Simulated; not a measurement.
Theory: DFT PBE, scalar-relativistic, plane waves, PAW. All cells share a 420 eV cutoff and Γ-centred k meshes spaced at most about 0.3 Å⁻¹ (about 0.25 or finer for metals, 2π included). No spin polarisation.

These are static total energies at zero pressure.

Compare these two cells of InP₂N₃, each relaxed at this level.

A. Space group P4mm (No. 99), tetragonal, a = 2.996 Å, c = 11.296 Å. Around In lie 4 N at 2.49 Å; P on its first site has 1 N at 1.58 Å and 1 N at 1.79 Å; P on its second site has 1 N at 1.77 Å and 4 N at 2.15 Å; around N on its first site lie 1 P at 1.79 Å and 4 P at 2.15 Å; around N on its second site lie 1 P at 1.58 Å and 4 In at 2.49 Å; 1 more site not described.

B. Space group P-3m1 (No. 164), trigonal, a = 3.188 Å, c = 7.714 Å. Around In lie 6 N at 2.35 Å; P has 6 N at 2.19–2.20 Å; N on a site of symmetry 3m has 3 P at 2.19 Å and 3 In at 2.35 Å; around N on a site of symmetry -3m lie 6 P at 2.20 Å.

Question: Which form is favoured at zero pressure, and by what margin per atom?

Answer: A is lower, by 0.34 eV/atom. A has space group P4mm (No. 99), 16.9 Å³/atom and no gap on its mesh; B has space group P-3m1 (No. 164), 11.3 Å³/atom and no gap. Counting N atoms around In and P (those within 1.25 times the shortest such distance or 1.15 times the sum of covalent radii; a plus sign parts nearer from farther groups; the shortest distance is added where it is long for a bond; a slash parts the counts of unlike sites), A has In 4, P 1+1/1+4 and B has In 6, P 6 from 2.2 Å. Even the lower one lies +0.62 eV/atom against the reference forms of the elements (uncorrected), so neither is stable at this level. Both come from invented guesses. The lowest form computed isn't among them: it has space group C2/m (No. 12), 13.3 Å³/atom and lies 24 meV/atom below the best shown.

Weakly bound directions are ill-defined at this level, which has no dispersion term (P4mm), and this can change margins and order among such cells. Cells relaxed within their symmetry can be saddle points. Some structure types and database cells were kept out of the candidates from the start, so a known form may be missing.
